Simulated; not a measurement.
# ThS2 (fluorite structure)

The computed numbers are results of PBE with spin–orbit coupling (two-component spinors) in a plane-wave PAW code at 420 eV, 6×6×6 k-mesh, Gaussian smearing of 0.05 eV. The datasets are the program's generated set soft_2.

```
Th S
1.0
     0.00000    3.33676    3.33676
     3.33676    0.00000    3.33676
     3.33676    3.33676    0.00000
Th S
1 2
Direct
  0.00000 0.00000 0.00000
  0.25000 0.25000 0.25000
  0.75000 0.75000 0.75000
```

The start was a prototype's sites filled with these elements. The Crystallography Open Database lists the compound in space group Pnma, so this is a trial structure.

Path: Γ–X–U | K–Γ–L–W–X, with Γ = (0.000, 0.000, 0.000), X = (0.500, 0.000, 0.500), U = (0.625, 0.250, 0.625), K = (0.375, 0.375, 0.750), L = (0.500, 0.500, 0.500), W = (0.500, 0.250, 0.750) in reciprocal vectors of the calculation's cell.

Question: Is it a metal or an insulator, and if it has a gap, where are the band edges on this path?

Answer: An insulator with a gap of 2.54 eV on the path, the valence band topping between K and Γ and the conduction band bottoming at Γ; the smallest direct gap is 2.62 eV.

Levels between -3 and 5 eV from the Fermi level at the path's named points:
| point | below E_F (eV) | above E_F (eV) |
| --- | --- | --- |
| Γ | -1.69 -1.69 -1.49 -1.49 -1.49 -1.49 | 1.30 1.30 1.30 1.30 2.32 2.32 2.49 2.49 2.49 2.49 3.18 3.18 3.35 3.35 3.35 3.35 3.42 3.42 3.90 3.90 |
| X | -2.00 -2.00 -1.90 -1.90 -1.31 -1.31 | 1.31 1.31 1.58 1.58 1.99 1.99 2.23 2.23 2.48 2.48 2.89 2.89 2.92 2.92 3.17 3.17 3.69 3.69 4.03 4.03 4.76 4.76 |
| U and K | -2.65 -2.65 -1.71 -1.71 -1.48 -1.48 | 1.45 1.45 1.94 1.94 2.07 2.07 2.34 2.34 2.47 2.47 2.73 2.73 2.91 2.91 3.37 3.37 3.52 3.52 4.23 4.23 4.68 4.68 |
| L | -2.47 -2.47 -2.20 -2.20 | 1.56 1.56 2.04 2.04 2.18 2.18 2.27 2.27 2.27 2.27 2.42 2.42 3.05 3.05 3.15 3.15 3.42 3.42 4.25 4.25 |
| W | -2.88 -2.88 -2.65 -2.65 -1.84 -1.84 -1.45 -1.45 | 1.60 1.60 2.04 2.04 2.19 2.19 2.26 2.26 2.51 2.51 2.68 2.68 2.77 2.77 3.45 3.45 3.53 3.53 4.23 4.23 4.40 4.40 |

Formal charges Th⁴⁺, S²⁻ balance and leave closed shells on every ion, so a band insulator is expected, and the gap is 2.54 eV.

Within 0.6 eV of the edges the projected states are 80 % S 3p at the top of the valence band and 58 % Th 5f at the bottom of the conduction band. The lowest excitation takes an electron from S back to Th, as in ionic insulators.

Kohn–Sham gaps of semilocal functionals lie under measured ones, often by a third or more.

Time and hardware: the run behind this (3 atoms in its input, 2 SCF iterations) took 28 s of wall time on 4 threads (processor not recorded). The program was a development build.
